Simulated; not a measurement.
The elements of this relaxed trial crystal are hidden behind letters.

```
lattice vectors (Å)
   4.0450    0.0000    0.0000
   0.0000    4.0450    0.0000
   0.0000    0.0000   11.4356
fractional positions
X 0.0000 0.0000 0.0000
Z 0.0000 0.5000 0.8797
Z 0.5000 0.5000 0.7528
Z 0.5000 0.0000 0.6265
Z 0.0000 0.0000 0.5000
Z 0.5000 0.0000 0.1203
Z 0.5000 0.5000 0.2472
Z 0.0000 0.5000 0.3735
```

Computed with DFT PBE, scalar-relativistic, plane waves, PAW. Plane waves to 420 eV, a 10×10×4 mesh through Γ for the 8-atom cell and 0.01 eV Gaussian smearing; no spin polarisation.

| Quantity | Value |
| --- | --- |
| Space group | P-4m2 (No. 115) |
| Conventional cell | a = 4.045 Å, c = 11.436 Å |
| Volume per atom | 23.39 Å³ |
| Density | 4.76 g/cm³ |
| Energy over the elements | +0.01 eV/atom |
| Gap on the 10×10×4 mesh of the 8-atom cell | 0 eV (the bands meet within 0.015 eV) |

Energies are uncorrected and count from the elements' standard states at the same level.

Problem. X is a p-block element of period 3 and Z is a p-block element of period 4. Which elements are they?

Solution. X = Si, Z = Ge, so the formula is SiGe7. Density times volume gives a mean mass of 4.76 × 23.39/1.6605 = 67.0 u per atom, and this set has 67.1 u. Si is surrounded by 4 Ge at 2.45 Å; Ge on a site of symmetry 2mm has 2 Si at 2.45 Å and 2 Ge at 2.49 Å; Ge on a second site of symmetry 2mm is surrounded by 4 Ge at 2.49 Å; 2 more sites not described. Other sets within the hints have nearly the same mass, so mass alone doesn't settle it; this one was computed.

The zero gap may come from the functional, which often closes small gaps. A later test with randomly moved atoms came back to the same energy, though modes that don't fit the test's cell weren't probed.

Timing: of two of the runs behind this (PBE cell relaxation; inputs of 8 atoms), the shorter took 41 s of wall time and the longer 4.4 min, on one thread of Intel Xeon Platinum 8259CL (Skylake/Cascade Lake). Launch command: `dft run input.yaml --threads 1 --pin off --max-ram 2560MiB --backend cpu --events-out ev --progress --plain --runs-dir out`. The hosts were shared, and the program was a development build.
